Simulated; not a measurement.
Relaxed sheet of EuClF:

```xyz
3
Lattice="4.0646 0.0000 0.0000 -2.0323 3.5200 0.0000 0.0000 0.0000 32.0000" Properties=species:S:1:pos:R:3 pbc="T T F"
Eu    0.0000    0.0000   16.2398
F     0.0000    2.3467   17.1351
Cl    2.0323    1.1733   14.6251
```

Theory: DFT PBE+U+D3(BJ), scalar-relativistic, plane waves, PAW. Plane waves to 420 eV, a k mesh through Γ of 6×6×1 on the computed 3-atom cell and Gaussian smearing (0.02 eV); U_eff Eu 6.00 eV on the f shells (Löwdin-orthogonalised atomic orbitals); collinear spin with starting moments 7.4 0.0 0.0 μB. No periodic images along c.

Atoms relax at each strain; gaps are the least on the k mesh and, where one was run, the band path; stress is positive in compression. Unstrained, the thickness is 2.510 Å; its gap was read on the k mesh alone and doesn't compare with the rows, so it is left out.

Under biaxial strain:

```tsv
strain (%)	ΔE (meV/cell)	σxx (N/m)	σyy (N/m)	gap	thickness (Å)
-4	61.1	1.84	1.84	3.00 eV	2.677
-2	14.9	0.86	0.86	2.97 eV	2.593
+2	13.8	-0.74	-0.74	2.96 eV	2.431
+4	53.0	-1.38	-1.38	2.98 eV	2.352
+7	?	?	?	?	?
```

Q: Fill in the missing row.

A: ΔE (meV/cell): 153.6, σxx (N/m): -2.15, σyy (N/m): -2.15, gap: 3.06 eV, thickness (Å): 2.235.

The state reached may not be the lowest one. Spin-orbit coupling is left out, which matters for the bands of heavy elements. The sheet is a generated trial structure of the 1T type, which may not exist.

The stresses at ±2 % give slopes of 40 (xx) and 40 N/m (yy), which are C11 + C12 and C22 + C12 of the sheet. The energy agrees: (ΔE₊ + ΔE₋)/(ε²·A) with A = 14.31 Å² is 80 N/m, against their sum of 80 N/m.

Wall time of the runs with 3 atoms in the input, where recorded: PBE+U+D3(BJ) cell relaxation, 18 s; PBE+U+D3(BJ) relaxation (5 runs), 32 to 48 s each. They ran on 4 threads of Intel Xeon Platinum 8375C (Ice Lake). Launch command: `dft run input.yaml --threads 4 --pin off --max-ram 10240MiB --backend cpu --events-out ev --progress --plain --runs-dir out`. Each time covers all that its run computed. The hosts were shared, and the program was a development build.
